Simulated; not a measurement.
input.yaml

```yaml
crystal:
  lattice:
    - [3.785470376, 0.0, 0.0]
    - [-1.892735188, 3.2783135109, 0.0]
    - [0.0, 0.0, 12.129299794]
  atoms:
    - { symbol: Nd, position: [1.0, 1.0, 0.0], spin: 3.73 }
    - { symbol: Nd, position: [1.0, 1.0, 0.5], spin: 3.73 }
    - { symbol: Nd, position: [0.3333333333, 0.6666666667, 0.75], spin: 3.692 }
    - { symbol: Nd, position: [0.6666666667, 0.3333333333, 0.25], spin: 3.692 }
hamiltonian:
  xc: pbe
  pseudopotentials:
    kind: paw
    paw:
      Nd: "pseudopotentials/Nd.paw"
basis:
  ecutwfc: 420
  fft_grid_basis: typed
kpoints:
  mp_grid: { grid: [13, 13, 4], shift: [0, 0, 0] }
magnetization:
  spin_polarized: true
scf:
  occupations: { method: fermi_dirac, width: 0.05 }
output:
  stress: true
```

Output

```
band count auto-derived: 59 (N_el = 56.0; filled up to band 28; 43 by the electrons, moments and atoms)
Engine: dft, x86_64-unknown-linux-gnu
Pseudopotentials: kind: paw
Pseudopotential: Nd, paw, valence charge 14, recommended cutoff 420 eV (normal) 
Functional definition: PBE
  parameter kappa = 0.804
  parameter beta = 0.06672455060314922
  exchange = pbe_x(kappa = kappa, mu = beta*pi^2/3)
  correlation = pbe_c(beta = beta)
Crystal: 4 atoms, lattice volume = 150.524 Å³
Basis set: ecut = 420 eV, 2957 PW (Γ)
Bands: 59, of which v1, the nominal top of the filled ones, is band 28 counted from 1 (27 counted from 0)
Symmetry: 24 space group operations
Space group: P63/mmc (ITA 194), of the structure as read, at distance tolerance 5.3e-5 Å
Magnetic group: BNS 194.263 (UNI 1493), of the structure as read, at distance tolerance 5.3e-5 Å
k-points: 63 of 676
Non-local potential: Nd, projectors of the file, l = 0: 3, l = 1: 2, l = 2: 2, l = 3: 3
PAW form: soft (Blöchl's): semilocal exchange-correlation on the pseudo side does not see the compensation charge
PAW one-centre angular grid: Nd, 590 points (default); XC on 64 Gauss nodes
Initial density: superposition of atomic densities (chi_scale 0.1, normalization cell)
Starting moments: Σ|m| = 14.844 μB on 4 of 4 sites
Initial wavefunctions: pseudopotential atomic-orbital guess
Functional: x = pbe(κ = 0.804, μ = 0.2195149727645171), c = pbe(β = 0.06672455060314922)
iter 1 solved again at ethr=8.85e-5 eV; its pass at ethr=3.10e-3 eV (dr2=4.95e-2 eV) is discarded
SCF iter   1: F=—  HF=-29318.888761 eV  |F-HF|=—  |Δ(HF+E_count)|=         —  Δρ=5.24e-2 (↑5.24e-2 ↓4.97e-2)  dr2=5.09e-2  dr2_m=3.57e0  M=15.233 μB ∫|m|=15.233 μB  β_m=0.30  ethr=8.85e-5  ⟨swp⟩=2.1  Hψ=34381  notcnv=0
Mixer restart at iter 1: flushing history
spin=Collinear: Kerker preconditioning applied to the charge; magnetization (m = ρ↑ − ρ↓) channel mixes plain (no charge-response kernel on spin).
SCF iter   2: F=—  HF=-29320.312095 eV  |F-HF|=—  |Δ(HF+E_count)|=         —  Δρ=4.04e-2 (↑4.04e-2 ↓3.50e-2)  dr2=3.98e-2  dr2_m=1.92e0  M=15.463 μB ∫|m|=15.463 μB  β_m=0.30  ethr=8.85e-5  ⟨swp⟩=2.0  Hψ=14661  notcnv=0
Mixer restart at iter 2: flushing history
...
SCF converged after 2 iterations
Stability not told: the SCF's own minimisation came to no verdict on its close; the lowest value that the minimisation read is 4.7e-2 (residual 2.3e-3): no lower mode is shown, and none is ruled out
Magnetization: 16.3883 μB (36.1941 up, 19.8059 down)
Absolute magnetization: 16.3883 μB (∫|ρ↑−ρ↓|)
Spin contamination: 0.0244 ħ² per cell (⟨S²⟩ above its minimum at these occupations)
Per-site moments (μB) at R_I (Å): [(3.799867647924809, 1.5418668381596303), (3.7998676479248097, 1.5418668381596305), (3.765311699551057, 1.5418668381596303), (3.7653116995510585, 1.5418668381596305)]
Free energy (F): -29323.616924 eV
Harris-Foulkes:  -29323.616924 eV  (|F-HF|=9.14e-8)
Internal energy: -29323.519417 eV  (E = F + TS)
E sigma→0 (E₀):  -29323.568171 eV
Entropy (-TS):   -0.097507 eV (-24.377 meV/atom)
Fermi energy:    10.803492 eV
--- Per-component energies (eV) ---
  E_band       = -134.545166
  E_kinetic    = 1418.384469
  E_local      = -3273.559397  (includes V_loc(G=0)·N_el)
  E_nonlocal   = 223.377798
  E_hartree    = 1287.507703
  E_xc         = -885.476295
  E_vxc        = -953.800046  (∫ρ·V_xc dr)
  E_paw        = -23228.970920  (= ΣΔE_a)
  E_vpaw       = -123.964840  (= ΣTr[D̂ρ^β])
  E_aug_tail   = -0.000000  (compensation charges beyond the density's cutoff)
  E_ewald      = -4864.782774
  E_smearing   = -0.097507  (= −TS)
  E_closure    = -0.000000  (closes the sum)
  Σ components = -29323.616924   (vs F -29323.616924, Δ=0.00e0)
--- Stress (GPa, compression-positive) ---
       -0.758157      -0.000000      -0.000000
       -0.000000      -0.758157      -0.000000
       -0.000000       0.000000      -0.240580
  P = ⅓ Tr σ = -0.5856 GPa (-5.856 kbar)
--- Band table (eV; the first three rows and the last of 154) ---
  k-point 0 ↑: bands = ["-26.6291", "-26.5845", "-26.5695", "-26.5241", "-8.3527", "-7.9150", "-7.9053", "-7.5719", "-7.5719", "-7.5182", "-7.5182", "-7.4963", "-7.4963", "-7.4413", "-7.4413", "-7.4229", "6.7483", "8.1046", "8.1495", "8.8103", "10.3058", "10.3499", "10.3738", "10.3743", "10.3743", "10.3813", "10.3813", "10.3819", "10.4028", "10.4028", "10.4033", "10.4131", "10.4131", "10.5193", "10.5598", "10.7361", "11.3115", "11.3124", "11.3124", "11.3165", "11.3165", "11.3902", "11.3934", "11.3934", "11.3961", "11.3995", "11.4153", "11.4153", "11.8216", "11.8424", "12.1334", "12.1334", "12.1505", "12.1505", "12.4529", "12.5744", "12.6817", "12.6817", "12.7605"]
  k-point 1 ↑: bands = ["-26.6253", "-26.5982", "-26.5557", "-26.5280", "-8.3203", "-8.0842", "-7.7296", "-7.5672", "-7.5672", "-7.5341", "-7.5341", "-7.4802", "-7.4802", "-7.4619", "-7.4462", "-7.4462", "6.8568", "7.6217", "8.5338", "8.8016", "10.3150", "10.3424", "10.3739", "10.3761", "10.3761", "10.3815", "10.3815", "10.3841", "10.4029", "10.4029", "10.4106", "10.4106", "10.4455", "10.5141", "10.5818", "10.7176", "11.3200", "11.3200", "11.3233", "11.3248", "11.3248", "11.3783", "11.3806", "11.3806", "11.3973", "11.3973", "11.4002", "11.4043", "11.8438", "11.9682", "12.1910", "12.1910", "12.2176", "12.2176", "12.3722", "12.4044", "12.5944", "12.5944", "12.6666"]
  k-point 2 ↑: bands = ["-26.6143", "-26.6143", "-26.5393", "-26.5393", "-8.2270", "-8.2270", "-7.5710", "-7.5710", "-7.5537", "-7.5537", "-7.5537", "-7.5537", "-7.4601", "-7.4601", "-7.4601", "-7.4601", "7.1656", "7.1656", "8.7407", "8.7407", "10.3285", "10.3285", "10.3798", "10.3798", "10.3798", "10.3798", "10.3825", "10.3825", "10.4055", "10.4055", "10.4055", "10.4055", "10.4949", "10.4949", "10.6557", "10.6557", "11.3354", "11.3354", "11.3354", "11.3354", "11.3532", "11.3532", "11.3690", "11.3690", "11.3690", "11.3690", "11.4053", "11.4053", "12.0603", "12.0603", "12.1816", "12.1816", "12.3014", "12.3014", "12.3014", "12.3014", "12.5079", "12.5079", "12.5079"]
  k-point 76 ↓: bands = ["-24.8697", "-24.8672", "-24.8607", "-24.8583", "-6.8754", "-6.8533", "-6.8352", "-6.7404", "-6.7137", "-6.6945", "-6.5829", "-6.5457", "-6.4384", "-6.3403", "-6.3283", "-6.2750", "10.5442", "10.5528", "10.8684", "11.1449", "11.1533", "11.2510", "11.3297", "11.4576", "12.1983", "12.2410", "12.2863", "12.3837", "12.6428", "12.6695", "12.6966", "12.7081", "12.7271", "12.7679", "12.8248", "12.8334", "12.8438", "12.8645", "12.9107", "12.9659", "13.2856", "13.3132", "13.3160", "13.3374", "13.3492", "13.3936", "13.4599", "13.4665", "13.4734", "13.4954", "13.5198", "13.5366", "13.5592", "13.5853", "13.6188", "13.6290", "14.3162", "14.3802", "15.2269"]
```

With an open f shell the SCF can settle in more than one state.

The PBE equation of state behind this (4 atoms in its input) needed 24 min (wall time) on 4 threads (processor not recorded). The program was a development build.
